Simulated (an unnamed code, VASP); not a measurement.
# Two plane-wave programs on Fe

Contents of INCAR:

```
PREC = Accurate
ENCUT = 520
EDIFF = 1E-6
ISMEAR = -1
SIGMA = 0.1
LREAL = False
LASPH = True
NELM = 80
ALGO = Normal
ISIF = 2
LWAVE = False
LCHARG = True
GGA = B5
ALDAX = 1.0
AGGAX = 1.0
AGGAC = 1.0
ALDAC = 0.0
LELF = True
LVHAR = True
NBANDS = 15
```

KPOINTS

```
regular mesh
0
Gamma
  12 12 12
```

Contents of POSCAR:

```
Fe
1.0
    0.0000000000      2.4039699735      2.4039699735
    2.4039699735      0.0000000000      2.4039699735
    2.4039699735      2.4039699735      0.0000000000
Fe
2
Direct
    0.1250000000      0.1250000000      0.1250000000
    0.8750000000      0.8750000000      0.8750000000
```

Input for the unnamed code:

```yaml
crystal:
  lattice:
    - [0.0, 2.4039699735, 2.4039699735]
    - [2.4039699735, 0.0, 2.4039699735]
    - [2.4039699735, 2.4039699735, 0.0]
  atoms:
    - { symbol: Fe, position: [0.125, 0.125, 0.125] }
    - { symbol: Fe, position: [0.875, 0.875, 0.875] }
hamiltonian:
  xc: blyp
  pseudopotentials:
    kind: paw
    paw:
      Fe: "pseudopotentials/Fe.paw"
basis:
  ecutwfc: 420
  fft_grid_basis: typed
kpoints:
  mp_grid: { grid: [12, 12, 12], shift: [0, 0, 0] }
magnetization:
  spin_polarized: false
scf:
  occupations: { method: fermi_dirac, width: 0.1 }
  lower_state_search: "off"
output:
  stress: true
```

Alike in both runs: task single point; functional BLYP; k mesh 12 × 12 × 12; occupations fermi-dirac, width 0.1 eV; no spin polarisation.

|  | VASP | unnamed code |
| --- | --- | --- |
| version | VASP 6.6.1 | unnamed code |
| potentials or method | VASP PAW PBE potentials, release 64 (Fe) | plane waves (420 eV) with PAW, scalar-relativistic |
| plane-wave cutoff (eV) | 520 | 420 |
| valence electrons in the cell | 16 | 32 |

|  | VASP | unnamed code | unnamed code less VASP |
| --- | --- | --- | --- |
| pressure (GPa) | 12.3 | 13.8 | +1.50 |

With one functional, cell and mesh, what is left measures potentials, basis and numerics. The two sets of potentials don't hold the same shells in valence.

Caveats: the PAW data sets were made with another functional, which shifts forces and pressure a little (VASP); the run has no spin polarisation. Spin polarisation is off, so any magnetic state and its effect on volume and gap are missing.

Run times:

|  | unnamed code | VASP |
| --- | --- | --- |
| wall time | 2 s | not given |
| run on | 2 threads | 1 core |
| processor | Intel Xeon Platinum 8259CL (Skylake/Cascade Lake) | Intel Xeon Platinum 8259CL (Skylake/Cascade Lake) |
| launch command | not recorded | `mpirun -np 1 vasp_std > vasp.out` |

Each time is that of a single run on a host shared with other jobs, which can slow it. A run may also have computed things that aren't shown. The unnamed code was a development build.
